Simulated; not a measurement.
# CsGeI3, a known structure type with other elements, at an estimated volume

```
Ge Cs I
1.0
     6.11183    0.11588    0.04454
     0.11588    6.28374   -0.05018
     0.04454   -0.05018    6.14569
Ge Cs I
1 1 3
Direct
  0.05715 0.97908 0.01229
  0.49633 0.52985 0.48251
  0.50537 0.01737 0.00325
  0.00069 0.58780 0.02600
  0.10050 0.97796 0.48295
```

Level: r2SCAN, no spin polarisation; 500 eV; 3×3×3 Γ-centred mesh; fermi-dirac occupations (width 0.1 eV); the program, fixed geometry.

Problem. Metal or insulator? Give the gap.

Solution. The gap on the k mesh is 2.78 eV; the mesh may miss the band edges, so the true gap of this level can be smaller.

Problem. What is the character of the valence top and the conduction bottom?

Solution. Within 0.7 eV of the edges, the states project mainly on I p (85 %) below the gap and on Ge p (64 %) and I p (23 %) above it.

Problem. Is it stable against the elements?

Solution. -0.85 eV an atom against the elements' usual phases (free molecules for gases, crystals otherwise, with no correction for O₂ or N₂), so it is bound against them; other compounds may still compete. Relaxing would lower it.

Problem. What do density and ELF say about some of the short contacts?

Solution. Ge–I at 2.50 Å: least valence density 0.55 e/Å³ and ELF 0.56 there. Cs–I at 3.64 Å: least valence density 0.09 e/Å³ and ELF 0.07 there, a closed-shell (ionic or weak) contact. These are pseudo-fields; inside the PAW spheres they differ from the all-electron ones.

Problem. Where is the largest force?

Solution. The largest is on I4: 1.99 eV/Å, components (-0.02, -1.97, -0.27). It makes 167° with the line to a nearest neighbour, Ge1 at 2.50 Å, pointing away from it.

Origin: a known structure type with other elements, at an estimated volume, so it need not be a known compound. Caveats: an odd or shifted mesh can miss the band edges, so this level's true gap may be smaller; no spin-orbit coupling, which can shift this gap by tenths of an eV; atoms or cell far from equilibrium.

The run behind this (5 atoms in its input) took 95 s of wall time on one thread (processor not recorded). The program was a development build.
